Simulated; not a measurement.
System: AlPtAu (cadmium iodide prototype, strained and with displaced atoms), 3 atoms in the cell.

```xyz
3
Lattice="3.3034 0.0716 -0.0655 -1.5897 3.0411 0.0548 -0.1070 0.0415 5.3635" Properties=species:S:1:pos:R:3 pbc="T T T"
Al    1.0866    0.8496    1.6487
Au    0.9987    2.8234    3.0044
Pt    2.6487    1.8913    5.6258
```

Code and potentials: all-electron LAPW. Settings of the plain PBE run: k-mesh 3×3×1 Γ-centred; Fermi–Dirac smearing of 0.15 eV; no spin polarisation; no spin–orbit coupling.

Plain PBE gives:

```
Pressure : 15.82 GPa
```

```tsv
atom	Fx (eV/Å)	Fy (eV/Å)	Fz (eV/Å)
Al1	-0.757	-0.563	-2.085
Au2	1.295	-0.289	3.947
Pt3	-0.538	0.852	-1.862
```

Question: What changes under PBE with spin–orbit coupling?

Answer: The pressure decreases by 0.263 GPa to 15.552 GPa; the forces move by 116 meV/Å (rms):

```json
{"atom": "Al1", "Fx (eV/Å)": "-0.754", "Fy (eV/Å)": "-0.568", "Fz (eV/Å)": "-1.937"}
{"atom": "Au2", "Fx (eV/Å)": "1.292", "Fy (eV/Å)": "-0.305", "Fz (eV/Å)": "3.933"}
{"atom": "Pt3", "Fx (eV/Å)": "-0.537", "Fy (eV/Å)": "0.874", "Fz (eV/Å)": "-1.995"}
```

The k-mesh is coarse, so these values belong to this mesh and can lie far from the converged ones. The elements were drawn onto a prototype; most such cells aren't known phases.
